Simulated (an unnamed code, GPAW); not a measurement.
# Cs2InAgCl6 with GLLB-SC from a Python script

These are simulated results from GPAW 26.7.0, not measurements. The cell was built from a prototype and was relaxed with r2SCAN in plane waves (unnamed code). It may be hypothetical. All runs are without spin polarisation.

The symmetry is Fm-3m (No. 225, cubic); a = 10.518 Å in the conventional setting, 29.09 Å³ an atom. Cs is surrounded by 12 Cl at 3.72 Å; Ag is surrounded by 6 Cl at 2.72 Å; In is surrounded by 6 Cl at 2.54 Å; Cl is surrounded by 1 In at 2.54 Å and 1 Ag at 2.72 Å and 4 Cs at 3.72 Å.

GLLB-SC is a model potential. Its fundamental gap is the Kohn-Sham gap plus a derivative discontinuity, which the script evaluates at the band edges among the listed k points. Its total energy isn't variational and serves nothing here.

run.py reads:

```python
import json
from ase import Atoms
from gpaw import GPAW, PW, FermiDirac

atoms = Atoms(['Cs', 'Cs', 'Ag', 'In', 'Cl', 'Cl', 'Cl', 'Cl', 'Cl', 'Cl'],
              cell=[[-0.0, 5.258872, 5.258872], [5.258872, -0.0, 5.258872], [5.258872, 5.258872, 0.0]],
              scaled_positions=[[0.25, 0.25, 0.25], [0.75, 0.75, 0.75], [0.0, -0.0, -0.0], [0.5, 0.5, 0.5], [0.258665, 0.741335, 0.741335], [0.258665, 0.741335, 0.258665], [0.741335, 0.258665, 0.741335], [0.741335, 0.258665, 0.258665], [0.741335, 0.741335, 0.258665], [0.258665, 0.258665, 0.741335]],
              pbc=True)
calc = GPAW(mode=PW(400), xc='GLLBSC', kpts={'size': (4, 4, 4), 'gamma': True},
            occupations=FermiDirac(0.02), maxiter=100, legacy_gpaw=True, txt='gpaw.txt')
atoms.calc = calc
res = {'energy': atoms.get_potential_energy(force_consistent=True)}
res['electrons'] = calc.get_number_of_electrons()
res['k'] = calc.get_ibz_k_points().tolist()
res['levels'] = [calc.get_eigenvalues(kpt=i).tolist() for i in range(len(res['k']))]
points = [[0.0, 0.0, 0.0], [0.5, 0.0, 0.5], [0.625, 0.25, 0.625], [0.375, 0.375, 0.75], [0.5, 0.5, 0.5], [0.5, 0.25, 0.75]]
bands = calc.fixed_density(kpts=points, symmetry='off', nbands=round(res['electrons']) // 2 + 6, convergence={'bands': -2}, txt='bands.txt')
res['points'] = [bands.get_eigenvalues(kpt=i).tolist() for i in range(len(points))]
homo, lumo = bands.get_homo_lumo()
potential = calc.hamiltonian.xc.response.calculate_discontinuity_potential(homo, lumo)
res['discontinuity'] = bands.hamiltonian.xc.response.calculate_discontinuity(potential)
json.dump(res, open('results.json', 'w'))
print('free energy (eV):', round(res['energy'], 5))
```

Command: `python run.py`.

The log gpaw.txt, trimmed of paths, versions and times, then the last line on the terminal. An iter line gives the energy in eV and the logarithms of the changes of orbitals (plane waves alone) and density (c: converged):

```
___ ___ ___ _ _ _
 |   |   |_  | | | |

 | | | | | . | | | |

 |__ |  _|___|_____|  26.7.0
 |___|_|

Input parameters:
  kpts: {gamma: True,
         size: (4, 4, 4)}
  maxiter: 100
  mode: {ecut: 400.0,
         name: pw}
  occupations: {fixmagmom: False,
                name: fermi-dirac,
                width: 0.02}
  xc: GLLBSC

System changes: positions, numbers, cell, pbc, initial_charges, initial_magmoms

Initialize ...

species:
  Cs:
    name:    Caesium
    Z:       55.0
    valence: 9
    core:    46
    charge:  0.0  # [|e|]
    compensation charges:
      type: gauss
      rc: 0.33  # [Å]
      lmax: 2
    cutoffs:
      filter: 2.06  # [Å]
      core: 2.51  # [Å]
    projectors
    | kind |    occ | energy [eV] | rcut [Å] |

    |------|--------|-------------|----------|

    |   5s |  2.000 |     -26.300 |    1.164 |

    |   6s |  1.000 |      -2.756 |    1.164 |

    |   5p |  6.000 |     -13.212 |    1.058 |

    |    p |        |      13.999 |    1.058 |

    |    d |        |       0.000 |    1.058 |

    Using partial waves for Cs as LCAO basis

  Ag:
    name:    Silver
    Z:       47.0
    valence: 17
    core:    30
    charge:  0.0  # [|e|]
    compensation charges:
      type: gauss
      rc: 0.40  # [Å]
      lmax: 2
    cutoffs:
      filter: 2.35  # [Å]
      core: 2.19  # [Å]
    projectors
    | kind |    occ | energy [eV] | rcut [Å] |

    |------|--------|-------------|----------|

    |   5s |  1.000 |      -6.187 |    1.286 |

    |   4p |  6.000 |     -60.965 |    1.328 |

    |   5p |  0.000 |      -1.933 |    1.328 |

    |   4d | 10.000 |      -9.899 |    1.180 |

    |    s |        |      21.024 |    1.286 |

    |    d |        |      17.313 |    1.180 |

    Using partial waves for Ag as LCAO basis

  In:
    name:    Indium
    Z:       49.0
    valence: 13
    core:    36
    charge:  0.0  # [|e|]
    compensation charges:
      type: gauss
      rc: 0.36  # [Å]
      lmax: 2
    cutoffs:
      filter: 2.09  # [Å]
      core: 2.48  # [Å]
    projectors
    | kind |    occ | energy [eV] | rcut [Å] |

    |------|--------|-------------|----------|

    |   5s |  2.000 |      -8.515 |    1.185 |

    |   5p |  1.000 |      -2.998 |    1.244 |

    |   4d | 10.000 |     -19.723 |    1.148 |

    |    s |        |      18.697 |    1.185 |

    |    p |        |      24.213 |    1.244 |

    |    d |        |       7.489 |    1.148 |

    Using partial waves for In as LCAO basis

  Cl:
    name:    Chlorine
    Z:       17.0
    valence: 7
    core:    10
    charge:  0.0  # [|e|]
    compensation charges:
      type: gauss
      rc: 0.25  # [Å]
      lmax: 2
    cutoffs:
      filter: 1.40  # [Å]
      core: 1.49  # [Å]
    projectors
    | kind |    occ | energy [eV] | rcut [Å] |

    |------|--------|-------------|----------|

    |   3s |  2.000 |     -24.525 |    0.794 |

    |   3p |  5.000 |     -12.463 |    0.794 |

    |    s |        |       2.686 |    0.794 |

    |    p |        |      14.748 |    0.794 |

    |    d |        |       0.000 |    0.794 |

    Using partial waves for Cl as LCAO basis

Reference energy: -803074.645085  # eV

Spin-paired calculation

Convergence criteria:
[... 38 lines left out ...]
  (-1  1  0)  (-1  0  0)  ( 0  0 -1)  ( 0 -1  0)  (-1  1  0)  (-1  0  1)
  (-1  0  0)  (-1  1  0)  ( 0 -1  0)  ( 0  0 -1)  (-1  0  1)  (-1  1  0)

64 k-points: 4 x 4 x 4 Monkhorst-Pack grid + [1/8,1/8,1/8]
8 k-points in the irreducible part of the Brillouin zone
       k-points in crystal coordinates                weights
   0:     0.00000000    0.00000000    0.00000000          1/64
   1:     0.25000000    0.25000000    0.00000000          6/64
   2:     0.25000000    0.25000000    0.25000000          8/64
   3:     0.50000000    0.25000000   -0.25000000          6/64
   4:     0.50000000    0.25000000    0.25000000         12/64
   5:     0.50000000    0.50000000    0.00000000          3/64
   6:     0.50000000    0.50000000    0.25000000         24/64
   7:     0.50000000    0.50000000    0.50000000          4/64

Wave functions: Plane wave expansion
  Cutoff energy: 400.000 eV
  Number of coefficients (min, max): 5209, 5346
  Pulay-stress correction: 0.000000 eV/Ang^3 (de/decut=0.000000)
  Using FFTW library
  ScaLapack parameters: grid=1x1, blocksize=None
  Wavefunction extrapolation:
    Improved wavefunction reuse through dual PAW basis

Occupation numbers: Fermi-Dirac:
  width: 0.0200  # eV

Eigensolver
   Davidson(niter=2)

Densities:
  Coarse grid: 35*35*35 grid
  Fine grid: 70*70*70 grid
  Total Charge: 0.000000

Density mixing:
  Method: separate
  Backend: msr1
  Linear mixing parameter: 0.05
  old densities: 10
  Width of damping distribution: 1.1
  Damping of long wavelength oscillations: 20

Hamiltonian:
  XC and Coulomb potentials evaluated on a 70*70*70 grid
  Using the GLLBSC Exchange-Correlation functional
  External potential:
    NoExternalPotential

XC parameters: GLLBSC functional being used consists of
  -----------------------------------------------------------------------
  | Weight | Module     | Description                                   |

  -----------------------------------------------------------------------
  |  1.000 | SCREENING  | GGA_X_PBE_SOL with 2 nearest neighbor stencil |

  |  1.000 | RESPONSE   | eps=0.0500 eV                                 |

  |  1.000 | XC         | GGA_C_PBE_SOL with 2 nearest neighbor stencil |

  -----------------------------------------------------------------------

Total number of cores used: 1

Number of atoms: 10
Number of atomic orbitals: 55
Number of bands in calculation: 55
Number of valence electrons: 90
Bands to converge: occupied

... initialized

Initializing position-dependent things.

Density initialized from atomic densities
Creating initial wave functions:
  55 bands from LCAO basis set
Positions:
   0 Cs     2.629436    2.629436    2.629436    ( 0.0000,  0.0000,  0.0000)
   1 Cs     7.888308    7.888308    7.888308    ( 0.0000,  0.0000,  0.0000)
   2 Ag     0.000000    0.000000    0.000000    ( 0.0000,  0.0000,  0.0000)
   3 In     5.258872    5.258872    5.258872    ( 0.0000,  0.0000,  0.0000)
   4 Cl     7.797172    5.258872    5.258872    ( 0.0000,  0.0000,  0.0000)
   5 Cl     5.258872    2.720572    5.258872    ( 0.0000,  0.0000,  0.0000)
   6 Cl     5.258872    7.797172    5.258872    ( 0.0000,  0.0000,  0.0000)
   7 Cl     2.720572    5.258872    5.258872    ( 0.0000,  0.0000,  0.0000)
   8 Cl     5.258872    5.258872    7.797172    ( 0.0000,  0.0000,  0.0000)
   9 Cl     5.258872    5.258872    2.720572    ( 0.0000,  0.0000,  0.0000)

Unit cell:
           periodic     x           y           z      points  spacing
  1. axis:    yes   -0.000000    5.258872    5.258872    35     0.1735
  2. axis:    yes    5.258872   -0.000000    5.258872    35     0.1735
  3. axis:    yes    5.258872    5.258872    0.000000    35     0.1735

  Lengths:   7.437168   7.437168   7.437168
  Angles:   60.000000  60.000000  60.000000

Effective grid spacing dv^(1/3) = 0.1893

iter:   1   -42.140670
iter:   2   -35.844775   -0.89  -1.23
iter:   3   -36.315263   -1.35  -1.31
iter:   4   -34.112804   -1.52  -1.46
iter:   5   -34.724703   -2.67  -1.55
iter:   6   -34.208358   -2.06  -1.58
iter:   7   -34.280414   -2.93  -1.97
iter:   8   -34.100580   -3.34  -1.88
iter:   9   -34.033584   -3.47  -2.00
iter:  10   -34.029965   -4.22  -2.41
iter:  11   -33.962474   -3.49  -2.45
iter:  12   -33.972496   -4.69  -3.26
iter:  13   -33.965703c  -5.29  -3.54
iter:  14   -33.965092c  -5.70  -4.12c
iter:  15   -33.962508c  -6.25  -4.05c
iter:  16   -33.962174c  -7.00  -4.78c
iter:  17   -33.961649c  -7.50c -4.70c

Converged after 17 iterations.

Energy contributions relative to reference atoms: (reference = -803074.645085)

Kinetic:       +105.183193
Potential:      -96.340216
External:        +0.000000
XC:             -43.293676
Entropy (-ST):   -0.000000
Local:           +0.489051
SIC:             +0.000000
--------------------------
Free energy:    -33.961649
Extrapolated:   -33.961649

GLLBSC response reference energy: 0.45287 eV (from HOMO)

Showing only first 2 kpts
 Kpt  Band  Eigenvalues  Occupancy
  0    43      0.45267    2.00000
  0    44      0.45267    2.00000
  0    45      2.21247    0.00000
  0    46      6.62980    0.00000

  1    43     -0.36936    2.00000
  1    44      0.45048    2.00000
  1    45      3.20545    0.00000
  1    46      6.53713    0.00000

Fermi level: 1.82011

Gap: 1.760 eV
Transition (v -> c):
  (s=0, k=0, n=44, [0.00, 0.00, 0.00]) -> (s=0, k=0, n=45, [0.00, 0.00, 0.00])
No difference between direct/indirect transitions

free energy (eV): -33.96165
```

The gap in the log is over the mesh alone; results.json adds the listed points. GLLB-SC gives a gap of 2.53 eV (1.760 eV Kohn-Sham over the listed points plus 0.771 eV discontinuity). On the same cell, plane-wave PBE (unnamed code, 4×4×4 k points and the special points) gives a gap of 1.05 eV and r2SCAN a gap of 1.61 eV; on shared hosts these took about 12 and 27 core-seconds on the 10-atom cell. Spin-orbit coupling, left out in all these runs, can cut or reorder the gap by tenths of an eV, up to about 1 eV with Pb or Bi.

Spin-orbit coupling is left out, which matters wherever the heavy atoms make up the band edges.
